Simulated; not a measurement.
Level of theory: DFT PBE, scalar-relativistic, plane waves, PAW. All cells share a 420 eV cutoff and Γ-centred k meshes spaced at most about 0.3 Å⁻¹ (about 0.25 or finer for metals, 2π included). No spin polarisation in the final relaxations.

All energies are static (0 K, no zero-point motion).

Compare these two cells of Mg2BeS3, each relaxed at this level.

A.

```
Mg Be S
1.0
     4.24101    0.00000    0.00000
    -2.12051    3.67283    0.00000
     0.00000    0.00000    6.70552
Mg Be S
2 1 3
Direct
  0.33333 0.66667 0.27195
  0.33333 0.66667 0.72805
  0.66667 0.33333 0.00000
  0.66667 0.33333 0.50000
  0.00000 0.00000 0.00000
  0.00000 0.00000 0.50000
```

B.

```
Mg Be S
1.0
     6.51842    0.00000    0.00000
    -3.25921    5.64511    0.00000
     0.00000    0.00000    3.47413
Mg Be S
2 1 3
Cartesian
  0.0000 3.7634 0.0000
  3.2592 1.8817 0.0000
  0.0000 0.0000 0.0000
  3.2592 0.0000 1.7371
  -1.6296 2.8226 1.7371
  1.6296 2.8226 1.7371
```

Question: Which form is favoured at zero pressure, and by what margin per atom?

Answer: B is lower, by 62 meV/atom. A has space group P-6m2 (No. 187), 17.4 Å³/atom and no gap on its mesh; B has space group P6/mmm (No. 191), 21.3 Å³/atom and no gap. Counting S atoms around Be and Mg (those within 1.25 times the shortest such distance or 1.15 times the sum of covalent radii, 1.27 where that leaves under three; the shortest distance is added where it exceeds 1.18 times the sum of covalent radii), A has Mg 9, Be 3 from 2.4 Å and B has Mg 6, Be 12 from 3.7 Å. The lower one is the more open, so pressure narrows the difference. Both come from invented guesses. A third cell relaxed alike, in P-3m1, lies 1.07 eV/atom below the lower of the two.

Be atoms have no neighbour within bonding distance in P6/mmm, so such a cell has in effect fallen apart. A magnetic state wasn't ruled out in cells without spin, among them P6/mmm. Cells relaxed within their symmetry can be saddle points.

Time and hardware: 3 of the runs behind this (PBE cell relaxation; inputs of 6 atoms) needed 33 to 84 s of wall time each, on one thread of Arm Neoverse V1. Launch command: `dft run input.yaml --threads 1 --pin off --max-ram 2560MiB --backend cpu --events-out ev --progress --plain --runs-dir out`. The hosts were shared with other jobs. The program was a development build.
